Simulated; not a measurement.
The calculation used DFT PBE, scalar-relativistic, plane waves, PAW. Several structures of Cs3TlN2 were relaxed, and the powder pattern of one of them was computed from 10° to 70° in 2θ (λ = 1.5406 Å; lines under 1 % are left out).

Cu Kα1 powder pattern (kinematic, no thermal factors).
```csv
2θ (°),relative intensity
15.95,5
16.95,2
18.07,31
23.35,100
25.54,8
27.80,65
29.11,26
30.25,6
32.74,2
33.36,7
34.28,11
36.62,31
38.02,2
38.11,17
41.55,3
43.24,1
43.96,7
44.70,33
46.37,4
46.59,31
49.18,13
49.99,6
50.73,3
52.19,5
54.93,2
55.21,9
56.16,1
56.22,6
57.43,8
58.17,4
60.73,3
61.32,13
62.66,3
62.85,13
62.92,6
63.86,4
66.29,1
67.53,2
68.62,9
69.36,4
```

Question: Which structure gives it?
A.

```cif
data_structure
_symmetry_space_group_name_H-M 'Pm'
_symmetry_Int_Tables_number 6
_cell_length_a 7.7783
_cell_length_b 7.7390
_cell_length_c 7.7789
_cell_angle_alpha 90.000
_cell_angle_beta 90.105
_cell_angle_gamma 90.000
_cell_volume 468.26
loop_
_atom_site_label
_atom_site_type_symbol
_atom_site_symmetry_multiplicity
_atom_site_Wyckoff_symbol
_atom_site_fract_x
_atom_site_fract_y
_atom_site_fract_z
_atom_site_occupancy
Cs1 Cs 1 b 0.00198 0.50000 0.00058 1
Cs2 Cs 1 a 0.50425 0.00000 0.00229 1
Cs3 Cs 1 a 0.00655 0.00000 0.50132 1
Tl1 Tl 1 a 0.00412 0.00000 0.00133 1
N1 N 2 c 0.49166 0.42822 0.49675 1
```

B.

```cif
data_structure
_symmetry_space_group_name_H-M 'P6/mmm'
_symmetry_Int_Tables_number 191
_cell_length_a 9.3123
_cell_length_b 9.3123
_cell_length_c 6.9187
_cell_angle_alpha 90.000
_cell_angle_beta 90.000
_cell_angle_gamma 120.000
_cell_volume 519.60
loop_
_atom_site_label
_atom_site_type_symbol
_atom_site_symmetry_multiplicity
_atom_site_Wyckoff_symbol
_atom_site_fract_x
_atom_site_fract_y
_atom_site_fract_z
_atom_site_occupancy
Cs1 Cs 3 g 0.50000 0.00000 0.50000 1
Tl1 Tl 1 b 0.00000 0.00000 0.50000 1
N1 N 2 e 0.00000 0.00000 0.91898 1
```

C.

```cif
data_structure
_symmetry_space_group_name_H-M 'P-6m2'
_symmetry_Int_Tables_number 187
_cell_length_a 6.4129
_cell_length_b 6.4129
_cell_length_c 10.4538
_cell_angle_alpha 90.000
_cell_angle_beta 90.000
_cell_angle_gamma 120.000
_cell_volume 372.31
loop_
_atom_site_label
_atom_site_type_symbol
_atom_site_symmetry_multiplicity
_atom_site_Wyckoff_symbol
_atom_site_fract_x
_atom_site_fract_y
_atom_site_fract_z
_atom_site_occupancy
Cs1 Cs 1 f 0.66667 0.33333 0.50000 1
Cs2 Cs 2 h 0.33333 0.66667 0.75532 1
Tl1 Tl 1 b 0.00000 0.00000 0.50000 1
N1 N 2 i 0.66667 0.33333 0.94641 1
```

Answer: C. Its strongest line, at 2θ = 23.35°, has d = λ/(2 sin θ) = 3.806 Å and is the (1 0 2) reflection of the conventional P-6m2 cell with a = 6.413 Å, c = 10.454 Å. The others have their strongest lines at 11.4° (A); 25.5° (B).

The cells needn't be stable.
